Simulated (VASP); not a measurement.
# Zn2SnN2 (P-6m2) in VASP: settings compared

The runs below take Zn2SnN2 through relaxation of cell and atoms, single point, with PBE, r2SCAN.

Everything below comes from runs of VASP 6.6.1. Logs are shortened: lines on timing, memory, paths and dates and some standing lists are left out, and cuts for length are marked.

## 1. The structure

Symmetry: P-6m2, No. 187, hexagonal system. The conventional cell has a = 3.363 Å, b = 3.363 Å, c = 8.214 Å, α = 90.00°, β = 90.00°, γ = 120.00°. Zn (site symmetry 3m) has 3 N at 1.96 Å as nearest neighbours. Sn (site symmetry -6m2) is surrounded by 2 N at 2.25 Å. N (site symmetry 3m) has 3 Zn at 1.96 Å and 1 Sn at 2.25 Å as nearest neighbours.

The cell was built by a generator and needn't be a form met in nature.

## 2. Relaxation of cell and atoms, PBE

INCAR reads:

```
SYSTEM = Zn2SnN2
PREC     = Accurate       ! precision mode
ENCUT    = 520            ! plane-wave cutoff, eV
EDIFF    = 1E-6           ! SCF threshold, eV
ISMEAR   = 0              ! smearing method
SIGMA    = 0.1            ! smearing width, eV
LREAL    = .FALSE.        ! projectors in reciprocal space
LASPH    = .TRUE.         ! aspherical terms in the spheres
NELM     = 120            ! most SCF steps
ALGO     = Normal         ! electronic algorithm
ISIF     = 3              ! what is computed and relaxed
LWAVE    = .FALSE.        ! write WAVECAR
LCHARG   = .FALSE.        ! write CHGCAR
GGA      = PE             ! functional
IBRION   = 2              ! ionic algorithm
NSW      = 90             ! ionic steps
EDIFFG   = -0.01          ! ionic threshold
KPAR     = 4
```

KPOINTS reads:

```
Automatic mesh
0
G
  10 10 4
  0 0 0
```

POSCAR reads:

```
Zn2SnN2
1.0
    3.3629330200      0.0000000000      0.0000000000
   -1.6814665100      2.9123854300      0.0000000000
    0.0000000000      0.0000000000      8.2140000000
Zn Sn N
2 1 2
Direct
    0.3333333300      0.6666666700      0.3087411700
    0.3333333300      0.6666666700      0.6912588300
    0.0000000000      0.0000000000      0.0000000000
    0.0000000000      0.0000000000      0.2738008300
    0.0000000000      0.0000000000      0.7261991700
```

Potentials or basis: VASP PAW PBE potentials, release 64 (Zn, Sn_d, N).

Run with:

```bash
$ cat potpaw_PBE.64/Zn/POTCAR potpaw_PBE.64/Sn_d/POTCAR potpaw_PBE.64/N/POTCAR > POTCAR
$ mpirun -np 4 vasp_std > vasp.out
```

OUTCAR:

```text
SYSTEM = Zn2SnN2
   PREC = Accurate
   ENCUT = 520
   EDIFF = 1E-6
   ISMEAR = 0
   LREAL = .FALSE.
   LASPH = .TRUE.
   NELM = 120
   ISIF = 3
   GGA = PE
   IBRION = 2
   NSW = 90
   EDIFFG = -0.01

 ion  position               nearest neighbor table
   1  0.333  0.667  0.309-   4 1.96   4 1.96   4 1.96   3 3.19   3 3.19   3 3.19
   2  0.333  0.667  0.691-   5 1.96   5 1.96   5 1.96   3 3.19   3 3.19   3 3.19
   3  0.000  0.000  0.000-   4 2.25   5 2.25   1 3.19   2 3.19   1 3.19   2 3.19   1 3.19   2 3.19

   4  0.000  0.000  0.274-   1 1.96   1 1.96   1 1.96   3 2.25
   5  0.000  0.000  0.726-   2 1.96   2 1.96   2 1.96   3 2.25

  LATTYP: Found a hexagonal cell.
 ALAT       =     3.3629330200
 C/A-ratio  =     2.4425107343

  Lattice vectors:

 A1 = (   3.3629330200,   0.0000000000,   0.0000000000)
 A2 = (  -1.6814665100,   2.9123854300,   0.0000000000)
 A3 = (   0.0000000000,   0.0000000000,   8.2140000000)

Analysis of symmetry for initial positions (statically):
=====================================================================
 Subroutine PRICEL returns:
 Original cell was already a primitive cell.

 Routine SETGRP: Setting up the symmetry group for a
 hexagonal supercell.

 Subroutine GETGRP returns: Found 12 space group operations
 (whereof 12 operations were pure point group operations)
 out of a pool of 24 trial point group operations.

The static configuration has the point symmetry D_3h.

Analysis of symmetry for dynamics (positions and initial velocities):
=====================================================================
 Subroutine PRICEL returns:
 Original cell was already a primitive cell.

 Routine SETGRP: Setting up the symmetry group for a
 hexagonal supercell.

 Subroutine GETGRP returns: Found 12 space group operations
 (whereof 12 operations were pure point group operations)
 out of a pool of 24 trial point group operations.

The dynamic configuration has the point symmetry D_3h.

 Subroutine INISYM returns: Found 12 space group operations
 (whereof 12 operations are pure point group operations),
 and found     1 'primitive' translations

----------------------------------------------------------------------------------------

                                     Primitive cell

  volume of cell :      80.4492

  direct lattice vectors                    reciprocal lattice vectors
     3.362933020  0.000000000  0.000000000     0.297359476  0.171680573  0.000000000
    -1.681466510  2.912385430  0.000000000     0.000000000  0.343361146  0.000000000
     0.000000000  0.000000000  8.214000000     0.000000000  0.000000000  0.121743365

  length of vectors
     3.362933020  3.362933023  8.214000000     0.343361147  0.343361146  0.121743365

  position of ions in fractional coordinates (direct lattice)
     0.333333330  0.666666670  0.308741170
     0.333333330  0.666666670  0.691258830
     0.000000000  0.000000000  0.000000000
     0.000000000  0.000000000  0.273800830
     0.000000000  0.000000000  0.726199170

  ion indices of the primitive-cell ions
   primitive index   ion index
                 1           1
                 2           2
                 3           3
                 4           4
                 5           5

----------------------------------------------------------------------------------------

 KPOINTS: Automatic mesh

Automatic generation of k-mesh.
 Grid dimensions read from file:
 generate k-points for:   10   10    4

 Generating k-lattice:

  Cartesian coordinates                     Fractional coordinates (reciprocal lattice)
     0.029735948  0.017168057  0.000000000     0.100000000  0.000000000  0.000000000
     0.000000000  0.034336115  0.000000000     0.000000000  0.100000000  0.000000000
     0.000000000  0.000000000  0.030435841     0.000000000  0.000000000  0.250000000

  Length of vectors
     0.034336115  0.034336115  0.030435841

  Shift w.r.t. Gamma in fractional coordinates (k-lattice)
     0.000000000  0.000000000  0.000000000

 Subroutine IBZKPT returns following result:
 ===========================================

 Found     42 irreducible k-points:

 Following reciprocal coordinates:
            Coordinates               Weight
  0.000000  0.000000  0.000000      1.000000
  0.100000  0.000000  0.000000      6.000000
  0.200000  0.000000  0.000000      6.000000
  0.300000 -0.000000  0.000000      6.000000
  0.400000 -0.000000  0.000000      6.000000
  0.500000 -0.000000  0.000000      3.000000
[... 16 lines left out ...]
  0.300000  0.100000  0.250000     24.000000
  0.400000  0.100000  0.250000     24.000000
 [... further k-points ...]
   k-points           NKPTS =     42   k-points in BZ     NKDIM =     42   number of bands    NBANDS=     28
   number of dos      NEDOS =    301   number of ions     NIONS =      5
   total plane-waves  NPLWV =  50176
   dimension x,y,z NGX =    28 NGY =   28 NGZ =   64
   dimension x,y,z NGXF=    56 NGYF=   56 NGZF=  128
[... 26 lines left out ...]
   EMIN   =  10.00;   EMAX   =-10.00  energy-range for DOS
   EFERMI =   0.00;   METHOD = LEGACY
   ISMEAR =     0;   SIGMA  =   0.10  broadening in eV -4-tet -1-fermi 0-gaus
   EFERMI_NEDOS =   21; number of points for ismear=-14 and -15
   IALGO  =     38    algorithm
   IMIX   =      4    mixing-type and parameters
     AMIX     =   0.40;   BMIX     =  1.00
     AMIX_MAG =   1.60;   BMIX_MAG =  1.00
  volume/ion in A,a.u.               =      16.09       108.58
  Fermi-wavevector in a.u.,A,eV,Ry     =   1.378208  2.604435 25.843672  1.899456
  Thomas-Fermi vector in A             =   2.503290
   LORBIT       =      0    0 simple, 1 ext, 2 COOP (PROOUT), +10 PAW based schemes
   GGA     = PE    functional components
   LHFCALC =     F    Hartree Fock is set to
   AEXX    =    0.0000 exact exchange contribution
   IVDW    =     0    specifies the selected vdW correction
   LEPSILON=     F    determine dielectric tensor
   LRPA    =     F    only Hartree local field effects (RPA)
 conjugate gradient relaxation of ions
 non-spin polarized calculation
 Gauss-broadening in eV      SIGMA  =   0.10
  energy-cutoff  :      520.00
  volume of cell :       80.45
 maximum number of plane-waves:      2215
 NGX is ok and might be reduce to    28
   NGX = 13   NGY = 13   NGZ = 31

--------------------------------------- Ionic step        1  -------------------------------------------

 number of electron      48.0000001 magnetization

 Free energy of the ion-electron system (eV)
  ---------------------------------------------------
  ext. energy  EPLUGINS =         0.00000000
  ---------------------------------------------------
  free energy    TOTEN  =       -21.03046273 eV

  energy without entropy =      -21.02312176  energy(sigma->0) =      -21.02679225

------------------------ aborting loop because EDIFF is reached ----------------------------------------

  FORCE on cell =-STRESS in cart. coord.  units (eV):
  Direction    XX          YY          ZZ          XY          YZ          ZX
  --------------------------------------------------------------------------------------
  -------------------------------------------------------------------------------------
  Total        0.2127286      0.2127286     -0.9604797      0.0000000      0.0000000      0.0000000
  in kB        4.2365726      4.2365726    -19.1283285      0.0000000      0.0000000      0.0000000
  external PRESSURE =      -3.5517278 kB  Pullay stress =       0.0000000 kB
[... 98 lines left out ...]
  FREE ENERGIE OF THE ION-ELECTRON SYSTEM (eV)
  ---------------------------------------------------
  free  energy   TOTEN  =       -21.0408169662 eV

  energy  without entropy=      -21.0349257653  energy(sigma->0) =      -21.03787137

[... ionic steps 4 to 14 ...]

--------------------------------------- Ionic step       15  -------------------------------------------

 number of electron      47.9999986 magnetization

------------------------ aborting loop because EDIFF is reached ----------------------------------------

  FORCE on cell =-STRESS in cart. coord.  units (eV):
  Direction    XX          YY          ZZ          XY          YZ          ZX
  --------------------------------------------------------------------------------------
  -------------------------------------------------------------------------------------
  Total        0.0212864      0.0212864      0.0532501      0.0000000     -0.0000000     -0.0000000
  in kB        0.4156245      0.4156245      1.0397271      0.0000000     -0.0000000     -0.0000000
  external PRESSURE =       0.6236587 kB  Pullay stress =       0.0000000 kB
[... 63 lines left out ...]
  energy  without entropy=      -21.0397167972  energy(sigma->0) =      -21.04233140

--------------------------------------- Ionic step       17  -------------------------------------------

 number of electron      47.9999985 magnetization

 Free energy of the ion-electron system (eV)
  ---------------------------------------------------
  ext. energy  EPLUGINS =         0.00000000
  ---------------------------------------------------
  free energy    TOTEN  =       -21.04502478 eV

  energy without entropy =      -21.03971789  energy(sigma->0) =      -21.04237134

 E-fermi :   3.6052     XC(G=0): -10.1658

 val. band max:        3.5457637662   @ k =   0.0000   0.0000   0.5000
 cond. band min:       3.6180032156   @ k =   0.3000   0.3000   0.2500
 fundamental gap:      0.0722394495
 Fermi energy:         3.6051821098

 k-point     1 :       0.0000    0.0000    0.0000
  band No.  band energies     occupation
      1     -17.9808      2.00000
      2     -17.9808      2.00000
      3     -17.9532      2.00000
      4     -17.7750      2.00000
      5     -17.7750      2.00000
      6     -11.1425      2.00000
[... 733 lines left out ...]
     27       7.0710      0.00000
     28       8.5849      0.00000

 [... further k-points ...]

------------------------ aborting loop because EDIFF is reached ----------------------------------------

  FORCE on cell =-STRESS in cart. coord.  units (eV):
  Direction    XX          YY          ZZ          XY          YZ          ZX
  --------------------------------------------------------------------------------------
  -------------------------------------------------------------------------------------
  Total       -0.0118002     -0.0118002      0.0391315      0.0000000      0.0000000     -0.0000000
  in kB       -0.2301854     -0.2301854      0.7633374      0.0000000      0.0000000     -0.0000000
  external PRESSURE =       0.1009889 kB  Pullay stress =       0.0000000 kB
[... 20 lines left out ...]
  FREE ENERGIE OF THE ION-ELECTRON SYSTEM (eV)
  ---------------------------------------------------
  free  energy   TOTEN  =       -21.0450247837 eV

  energy  without entropy=      -21.0397178879  energy(sigma->0) =      -21.04237134

 reached required accuracy - stopping structural energy minimisation
```

It took 4 min on 4 MPI ranks of Intel Xeon Platinum 8488C (Sapphire Rapids), shared host; peak memory 0.29 GiB.

Results:

```
Free energy                            : -21.0450 eV
Relaxed volume                         : 16.43 Å³/atom
Relaxed cell                           : a = 3.379 Å, b = 3.379 Å, c = 8.309 Å, α = 90.00°, β = 90.00°, γ = 120.00°
Space group after relaxing (to 0.05 Å) : P-6m2 (No. 187)
Energy gained by relaxing              : 2.9 meV/atom
Ionic steps                            : 17
Pressure after relaxing                : 0.0 GPa
Largest force after relaxing           : 0.008 eV/Å
Band gap on the k mesh                 : none (metal or under the smearing width)
```

Forces in eV/Å, atoms in the order of the input:
```
Zn   0.000  0.000  0.002
Zn   0.000  0.000 -0.002
Sn   0.000  0.000  0.000
N    0.000  0.000  0.008
N    0.000  0.000 -0.008
```

The path:
```tsv
step	energy change (eV)	largest force (eV/Å)	pressure (GPa)	volume (Å³)
1	0.0000	0.1902	-0.36	80.45
2	-0.0093	0.0797	0.06	80.03
3	-0.0104	0.0231	0.26	79.84
4	-0.0107	0.0380	-0.01	80.14
5	-0.0107	0.0413	-0.11	80.21
6	-0.0107	0.0397	-0.05	80.18
7	-0.0110	0.0374	-0.09	80.26
8	-0.0118	0.0300	-0.14	80.52
9	-0.0129	0.0368	-0.25	81.03
10	-0.0137	0.0587	-0.40	82.06
11	-0.0140	0.0514	-0.26	82.03
12	-0.0142	0.0375	0.02	81.96
13	-0.0142	0.0372	0.08	81.95
14	-0.0143	0.0304	0.08	81.98
15	-0.0145	0.0143	0.06	82.06
16	-0.0145	0.0256	0.00	82.21
17	-0.0146	0.0079	0.01	82.13
```

Final structure:
```yaml
crystal:
  lattice:
    - [3.37853, 0.00000, 0.00000]
    - [-1.68926, 2.92589, 0.00000]
    - [0.00000, 0.00000, 8.30874]
  atoms:
    - { symbol: Zn, position: [0.33333, 0.66667, 0.29919] }
    - { symbol: Zn, position: [0.33333, 0.66667, 0.70081] }
    - { symbol: Sn, position: [0.00000, 0.00000, 0.00000] }
    - { symbol: N, position: [0.00000, 0.00000, 0.26516] }
    - { symbol: N, position: [0.00000, 0.00000, 0.73484] }
```

Levels at points of the mesh, in eV from the Fermi level:
```tsv
k point	band 22	band 23	band 24	band 25	band 26	band 27
(0.00, 0.00, 0.00)	-0.09	0.10	0.10	1.98	2.57	5.28
(0.50, 0.00, 0.00)	-2.09	-1.87	-1.59	0.27	3.53	4.32
(0.00, 0.00, 0.50)	-0.06	0.07	0.07	0.67	3.89	4.31
(0.50, 0.00, 0.50)	-1.80	-1.68	-1.66	0.74	2.67	4.34
```

## 3. Relaxation of cell and atoms, PBE

This run uses another cell than the first one, of 16.43 Å³/atom, 1.021 times its volume.

Changes to INCAR since step 2:

```diff
@@ -3,3 +3,3 @@
 ENCUT    = 520            ! plane-wave cutoff, eV
-EDIFF    = 1E-6           ! SCF threshold, eV
+EDIFF    = 1E-7           ! SCF threshold, eV
 ISMEAR   = 0              ! smearing method
@@ -15,4 +15,5 @@
 IBRION   = 2              ! ionic algorithm
-NSW      = 90             ! ionic steps
-EDIFFG   = -0.01          ! ionic threshold
+NSW      = 60             ! ionic steps
+EDIFFG   = -0.005         ! ionic threshold
+POTIM    = 0.3            ! step
 KPAR     = 4
```

KPOINTS is that of step 2.

POSCAR reads:

```
Zn2SnN2                                 
1.0
    3.3785280807     -0.0000000000     -0.0000000000
   -1.6892640404      2.9258911488      0.0000000000
   -0.0000000000      0.0000000000      8.3087401348
  Zn              Sn              N             
     2     1     2
Direct
     0.3333333300000021    0.6666666699999979    0.2991857793588800
     0.3333333300000021    0.6666666699999979    0.7008142206411201
     0.0000000000000000    0.0000000000000000    0.0000000000000000
     0.0000000000000000    0.0000000000000000    0.2651638463924756
     0.0000000000000000    0.0000000000000000    0.7348361536075240
```

Potentials or basis: VASP PAW PBE potentials, release 64 (Zn, Sn_d, N).

Run with:

```bash
$ cat potpaw_PBE.64/Zn/POTCAR potpaw_PBE.64/Sn_d/POTCAR potpaw_PBE.64/N/POTCAR > POTCAR
$ mpirun -np 4 vasp_std > vasp.out
```

Wall time 49 s (4 MPI ranks of Intel Xeon Platinum 8488C (Sapphire Rapids), shared host); peak memory 0.27 GiB.

The run converged. Its results:

| Property | Result |
| --- | --- |
| Free energy | -21.0458 eV |
| Relaxed volume | 16.43 Å³/atom |
| Relaxed cell | a = 3.378 Å, b = 3.378 Å, c = 8.311 Å, α = 90.00°, β = 90.00°, γ = 120.00° |
| Space group after relaxing (to 0.05 Å) | P-6m2 (No. 187) |
| Energy gained by relaxing | 0.0 meV/atom |
| Ionic steps | 2 |
| Pressure after relaxing | 0.0 GPa |
| Band gap on the k mesh | none (metal or under the smearing width) |

Forces in eV/Å, atoms in the order of the input:
```
Zn   0.000  0.000  0.000
Zn   0.000  0.000  0.000
Sn   0.000  0.000  0.000
N    0.000  0.000  0.003
N    0.000  0.000 -0.003
```

Final structure:
```cif
data_structure
_symmetry_space_group_name_H-M 'P 1'
_symmetry_Int_Tables_number 1
_cell_length_a 3.3784
_cell_length_b 3.3784
_cell_length_c 8.3110
_cell_angle_alpha 90.000
_cell_angle_beta 90.000
_cell_angle_gamma 120.000
_cell_volume 82.15
loop_
_atom_site_label
_atom_site_type_symbol
_atom_site_fract_x
_atom_site_fract_y
_atom_site_fract_z
_atom_site_occupancy
Zn1 Zn 0.33333 0.66667 0.29919 1
Zn2 Zn 0.33333 0.66667 0.70081 1
Sn1 Sn 0.00000 0.00000 0.00000 1
N1 N 0.00000 0.00000 0.26519 1
N2 N 0.00000 0.00000 0.73481 1
```

Levels at points of the mesh, in eV from the Fermi level:
| k point | band 21 | band 22 | band 23 | band 24 | band 25 | band 26 | band 27 | band 28 |
| --- | --- | --- | --- | --- | --- | --- | --- | --- |
| (0.00, 0.00, 0.00) | -0.09 | -0.09 | 0.10 | 0.10 | 1.98 | 2.57 | 5.28 | 6.90 |
| (0.50, 0.00, 0.00) | -2.32 | -2.09 | -1.87 | -1.59 | 0.27 | 3.53 | 4.32 | 5.06 |
| (0.00, 0.00, 0.50) | -0.06 | -0.06 | 0.07 | 0.07 | 0.67 | 3.89 | 4.31 | 7.44 |
| (0.50, 0.00, 0.50) | -2.65 | -1.80 | -1.69 | -1.66 | 0.74 | 2.67 | 4.34 | 4.39 |

## 4. Single point, r2SCAN

This run uses another cell than the first one, of 16.43 Å³/atom, 1.021 times its volume.

INCAR reads:

```
SYSTEM = Zn2SnN2
PREC     = Accurate       ! precision mode
ENCUT    = 520            ! plane-wave cutoff, eV
EDIFF    = 1E-6           ! SCF threshold, eV
ISMEAR   = 0              ! smearing method
SIGMA    = 0.1            ! smearing width, eV
LREAL    = .FALSE.        ! projectors in reciprocal space
LASPH    = .TRUE.         ! aspherical terms in the spheres
NELM     = 150            ! most SCF steps
ALGO     = Normal         ! electronic algorithm
ISIF     = 2              ! what is computed and relaxed
LWAVE    = .FALSE.        ! write WAVECAR
LCHARG   = .FALSE.        ! write CHGCAR
METAGGA  = R2SCAN         ! meta-GGA
LMIXTAU  = .TRUE.       
NBANDS   = 32             ! bands
KPAR     = 4
```

KPOINTS is that of step 3.

POSCAR reads:

```
Zn2SnN2                                 
1.0
    3.3784099202      0.0000000000      0.0000000000
   -1.6892049601      2.9257888188      0.0000000000
    0.0000000000      0.0000000000      8.3109959123
  Zn              Sn              N             
     2     1     2
Direct
     0.3333333300000021    0.6666666699999979    0.2991904016967991
     0.3333333300000021    0.6666666699999979    0.7008095983032009
     0.0000000000000000    1.0000000000000000    1.0000000000000000
     1.0000000000000000    1.0000000000000000    0.2651875807088335
     1.0000000000000000    1.0000000000000000    0.7348124192911666
```

Run with:

```bash
$ cat potpaw_PBE.64/Zn/POTCAR potpaw_PBE.64/Sn_d/POTCAR potpaw_PBE.64/N/POTCAR > POTCAR
$ mpirun -np 4 vasp_std > vasp.out
```

It took 2.7 min on 4 MPI ranks of Intel Xeon Platinum 8488C (Sapphire Rapids), shared host; peak memory 0.28 GiB.

It converged, with:

```yaml
Free_energy: -59.5047 eV
Pressure: -3.5 GPa
Largest_force: 0.164 eV/Å
Band_gap_on_the_k_mesh: none (metal or under the smearing width)
```

Forces in eV/Å, atoms in the order of the input:
```
Zn   0.000  0.000 -0.056
Zn   0.000  0.000  0.056
Sn   0.000  0.000  0.000
N    0.000  0.000 -0.164
N    0.000  0.000  0.164
```

Stress tensor (GPa, compression positive):
```
-3.75  0.00  0.00
 0.00 -3.75  0.00
 0.00  0.00 -3.09
```

Levels at points of the mesh, in eV from the Fermi level:
```
           k point  band 21  band 22  band 23  band 24  band 25  band 26  band 27  band 28
(0.00, 0.00, 0.00)    -0.10    -0.10     0.09     0.09     2.40     2.86     5.84     7.53
(0.50, 0.00, 0.00)    -2.38    -2.17    -1.94    -1.65     0.40     3.81     4.64     5.58
(0.00, 0.00, 0.50)    -0.07    -0.07     0.06     0.06     0.93     4.40     4.79     7.98
(0.50, 0.00, 0.50)    -2.71    -1.86    -1.78    -1.73     0.89     2.98     4.66     4.77
```

Caveat: the PAW data sets were made with another functional, which shifts forces and pressure a little.
